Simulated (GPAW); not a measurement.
CrBr2:

```
Cr Br
1.0
     0.00000    3.30753    3.30753
     3.30753    0.00000    3.30753
     3.30753    3.30753    0.00000
Cr Br
1 2
Direct
  0.00000 0.00000 0.00000
  0.25000 0.25000 0.25000
  0.75000 0.75000 0.75000
```

Measurements of this composition are mostly on another form, of space group No. 12.

Base run:

- Program: GPAW 26.7.0
- Functional: PBE
- Potentials or basis: GPAW PAW data sets (gpaw-data 1.2.1)
- Cutoff: 600 eV
- Basis: pw
- k mesh: 5 × 5 × 5
- Occupations: gaussian, width 0.05 eV
- Spin: collinear spin, ferromagnetic start
- Starting moments: [3.0, 0.0, 0.0] μB
- Hubbard terms: Cr d U = 6 eV

Its results: pressure 5.0 GPa; site moments Cr +3.97; Br -0.20 μB.

**Question.** The run is repeated on the same cell with these changes: moments at the start from [3.0, 0.0, 0.0] to [1.0, 0.0, 0.0]; fixed moment from none to 1 μB. What comes out?

**Answer.** Pressure 1.7 GPa; site moments Cr +0.32; Br +0.17 μB.

Caveats: the total moment is fixed, so each spin has its own Fermi level (some runs).

Time and hardware: of two timed runs behind this (PBE+U single point; inputs of 3 atoms), the shorter needed 16 s of wall time and the longer 43 s, on one thread of Intel Xeon 6975P-C (Granite Rapids). The hosts were shared with other jobs.
